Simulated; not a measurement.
FeO, settings compared

The command:

```bash
dft run input.yaml --threads 1 --pin off --max-ram 2560MiB --backend cpu --events-out ev --progress --plain --runs-dir out
```

The input file (plane waves):

```yaml
crystal:
  lattice:
    - [0.0, 1.982229, 1.982229]
    - [1.982229, 0.0, 1.982229]
    - [1.982229, 1.982229, 0.0]
  atoms:
    - { symbol: Fe, position: [0.0, 0.0, 0.0] }
    - { symbol: O, position: [0.5, 0.5, 0.5] }
  symmetry: { tolerance: 0.0003 }
kpoints:
  mp_grid: { grid: [8, 8, 8], shift: [0, 0, 0] }
magnetization:
  spin_polarized: false
scf:
  occupations: { method: fermi_dirac }
hamiltonian:
  pseudopotentials: { kind: paw }
  xc: pbe
basis:
  ecutwfc: 420
output:
  forces: true
  stress: true
  eigenvalues: true
```

Origin of the cell: a known structure type with other elements, at an estimated volume, so it need not be a known compound.

The smearing width isn't typed, so it takes its default of 0.1 eV.

Output of this run (shortened):

```
Pseudopotentials: kind: paw
Pseudopotential: Fe, paw, valence charge 16, recommended cutoff 420 eV (normal), Fe.paw
Pseudopotential: O, paw, valence charge 6, recommended cutoff 420 eV (normal), O.paw
Functional definition: PBE
  exchange = pbe_x(kappa = kappa, mu = beta*pi^2/3)
  correlation = pbe_c(beta = beta)
Crystal: 2 atoms, lattice volume = 15.577 Å³
Basis set: ecut = 420 eV, 307 PW (Γ), exchange–correlation on 40×40×40 points (8 copies of the dense FFT grid, shifted against one another)
Bands: 15, of which v1, the nominal top of the filled ones, is band 11 counted from 1 (10 counted from 0)
Symmetry: 48 space group operations
Space group: Fm-3m (ITA 225), of the structure as read, at distance tolerance 7.5e-4 Å
k-points: 29 of 512
[… 4 lines left out …]
Initial density: superposition of atomic densities (neutral atoms: chi_scale 0, normalization atom), corrected by the library's trained network
Functional: x = pbe(κ = 0.804, μ = 0.219515), c = pbe(β = 0.066725)
SCF iter   1: F=—  HF=-5045.917563 eV  Δρ=9.42e-3  dr2=9.21e-3
SCF iter   2: F=—  HF=-5045.916912 eV  Δρ=5.75e-3  dr2=3.82e-3
SCF iter   3: F=—  HF=-5045.916412 eV  Δρ=7.62e-4  dr2=5.59e-5
SCF iter   4: F=—  HF=-5045.916428 eV  Δρ=3.01e-4  dr2=6.50e-6
SCF iter   5: F=—  HF=-5045.916427 eV  Δρ=8.06e-5  dr2=4.27e-7
SCF iter   6: F=-5045.916427 eV  HF=-5045.916427 eV  Δρ=1.11e-5  dr2=9.93e-9
SCF 1 converged in 6 iterations: F = -5045.916427 eV  dr2 = 9.93e-9
SCF converged after 6 iterations
Free energy (F): -5045.916427 eV
Harris-Foulkes:  -5045.916427 eV  (|F-HF|=5.81e-9)
Internal energy: -5045.781956 eV  (E = F + TS)
E sigma→0 (E₀):  -5045.849191 eV
Entropy (-TS):   -0.134471 eV (-67.235 meV/atom)
Fermi energy:    19.477439 eV
--- Per-component energies (eV) ---
  E_band       = -159.077885
  E_kinetic    = 530.205461
  E_local      = -2261.216365  (includes V_loc(G=0)·N_el)
  E_nonlocal   = 273.995300
  E_hartree    = 940.857481
  E_xc         = -191.352172
  E_vxc        = -245.764543  (∫ρ·V_xc dr)
  E_paw        = -1526.948357  (= ΣΔE_a)
  E_vpaw       = -338.011351  (= ΣTr[D̂ρ^β])
  E_aug_tail   = 0.003329  (compensation charges beyond the density's cutoff)
  E_ewald      = -2811.326634
  E_smearing   = -0.134471  (= −TS)
  Σ components = -5045.916427   (vs F -5045.916427, Δ=0.00e0)
--- Forces (eV/Å), atoms counted from 1 ---
  atom   1  Fe    -0.000000     0.000000     0.000000
  atom   2  O      0.000000    -0.000000    -0.000000
  max |Σ_I F_I| component: 0.0 eV/Å
--- Stress (GPa, compression-positive) ---
       28.736313       0.000000      -0.000000
        0.000000      28.736313       0.000000
        0.000000       0.000000      28.736313
  P = ⅓ Tr σ = 28.7363 GPa (287.363 kbar)
```

The same input was run again with these changes:

1. `magnetization` { spin_polarized: false } → { spin_polarized: true } (starts: random); `accuracy` default → medium; typed moments: Fe1 -1, O2 -4
2. `accuracy` default → high; `hamiltonian.xc` pbe → lda; `scf.eigensolver.kind` default → davidson
3. `scf.occupations.method` fermi_dirac → tetrahedron; `hamiltonian.pseudopotentials` { kind: paw } → { kind: nc }
4. `scf.occupations` { method: fermi_dirac } → { method: fermi_dirac, width: 1.0 }; `scf.max_iter` default → 100

| run | end | SCF iterations | P (GPa) | max force component (eV/Å) | moment (μB) | ΔE(σ→0) (meV/atom) |
| --- | --- | --- | --- | --- | --- | --- |
| base | converged | 6 | 28.74 | 0.000 | – | 0 |
| 1 | converged | 11 | 61.58 | 0.000 | 3.12 | -239.99 |
| 2 | converged | 8 | 5.27 | 0.000 | – | – |
| 3 | converged | 8 | 12.49 | 0.000 | – | – |
| 4 | converged | 7 | 63.09 | 0.000 | – | -433.87 |

Energies are compared only where functional, datasets, charge and starting cell are the same.

Not properties of the system: run 4 (a smearing of electronvolts).

Caveats of the base run: no spin polarisation, so a magnetic state may lie lower; the given cell is far from equilibrium, with atoms too close or a volume far off; the k mesh is coarse if the cell is a metal.

Run 1: one start, so the magnetic state may not be the lowest; typed moments were cut to what the open shells hold.
Run 3: forces and stress under tetrahedra may miss the slope of the energy; the cutoff lies below the datasets' advice.
Run 4: wide smearing.

The base run ran for 0.65 s of wall time on 1 CPU thread(s) of a shared host, from the program's own first density.
